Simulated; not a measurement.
# Li3YIr3Pd: a bulk modulus from differences

The cell was found from a structure generator's guess, not taken from experiment.

Method: DFT PBE, scalar-relativistic, plane waves, PAW. The final run on the 8-atom cell used 420 eV, a Γ-centred 6×6×6 mesh, 0.10 eV smearing and no spin polarisation.

```cif
data_structure
_symmetry_space_group_name_H-M 'R-3m:H'
_symmetry_Int_Tables_number 166
_cell_length_a 5.6497
_cell_length_b 5.6497
_cell_length_c 13.1864
_cell_angle_alpha 90.000
_cell_angle_beta 90.000
_cell_angle_gamma 120.000
_cell_volume 364.51
loop_
_atom_site_label
_atom_site_type_symbol
_atom_site_symmetry_multiplicity
_atom_site_Wyckoff_symbol
_atom_site_fract_x
_atom_site_fract_y
_atom_site_fract_z
_atom_site_occupancy
Li1 Li 9 d 0.16667 0.33333 0.83333 1
Y1 Y 3 b 0.33333 0.66667 0.16667 1
Pd1 Pd 3 a 0.00000 0.00000 0.00000 1
Ir1 Ir 9 e 0.16667 0.33333 0.33333 1
```

The cell was set to several volumes, with shape and atoms relaxed at each where symmetry leaves them free. Pressure is positive in compression, and energies count from the lowest row. No row has a gap on its mesh.

| row | V (Å³/atom) | P (GPa) | ΔE (meV/atom) |
| --- | --- | --- | --- |
| 1 | 13.365 | 21.66 | 109.2 |
| 2 | 13.821 | ? | ? |
| 3 | 14.276 | 9.01 | 24.1 |
| 4 | 14.732 | 4.13 | 5.7 |
| 5 | 15.188 | -0.01 | 0.0 |
| 6 | 15.643 | -3.50 | 5.1 |
| 7 | 16.099 | -6.44 | 19.4 |
| 8 | 16.707 | -9.64 | 50.3 |

Task: Find B = −V·ΔP/ΔV from rows 4 and 6 and from rows 1 and 3, and from the two its slope B′ and its value B0 at zero pressure.

Result: Rows 4 and 6 give −(14.732 + 15.643)/2 × (-3.50 − (4.13))/(15.643 − 14.732) = 127.2 GPa at a mean pressure of 0.31 GPa. Rows 1 and 3 give −(13.365 + 14.276)/2 × (9.01 − (21.66))/(14.276 − 13.365) = 191.9 GPa at a mean pressure of 15.34 GPa. So B′ = (191.9 − 127.2)/(15.34 − (0.31)) = 4.30 and B0 = 127.2 − 4.30 × (0.31) = 125.9 GPa. A third-order Birch–Murnaghan fit to all the energies gives B0 = 126.4 GPa and B′ = 4.6.

Task: Estimate the pressure and energy of row 2.

Result: From row 5, V0 = 15.188 × (1 + (-0.01)/125.9) = 15.187 Å³/atom. Murnaghan's form P = (B0/B′)·[(V0/V)^B′ − 1] gives (125.9/4.30) × [(15.187/13.821)^4.30 − 1] = 14.63 GPa; the computed pressure is 14.80 GPa, so the estimate is off by -0.17 GPa. The work of compression from row 3, with the mean of the two pressures, gives ΔE = 24.1 + (14.63 + 9.01)/2 × (14.276 − 13.821)/160.2 × 1000 = 57.7 meV/atom (1 eV/Å³ = 160.2 GPa); the computed value is 57.7 meV/atom.

These runs have no spin–orbit coupling, which can matter for Ir. All volumes keep the k mesh of the relaxed cell. A later test with randomly moved atoms came back to the same energy, though modes that don't fit the test's cell weren't probed.

Wall times with 8 atoms in the input, where recorded: PBE cell relaxation (2 runs), 13 to 23 s each; PBE fixed-volume relaxation (7 runs), 13 to 25 s each. They ran on one thread of Intel Xeon 6975P-C (Granite Rapids). Launch command: `dft run input.yaml --threads 1 --pin off --max-ram 2560MiB --backend cpu --events-out ev --progress --plain --runs-dir out`. Each time covers all that its run computed. The hosts were shared, so the times are rough. The program was a development build.
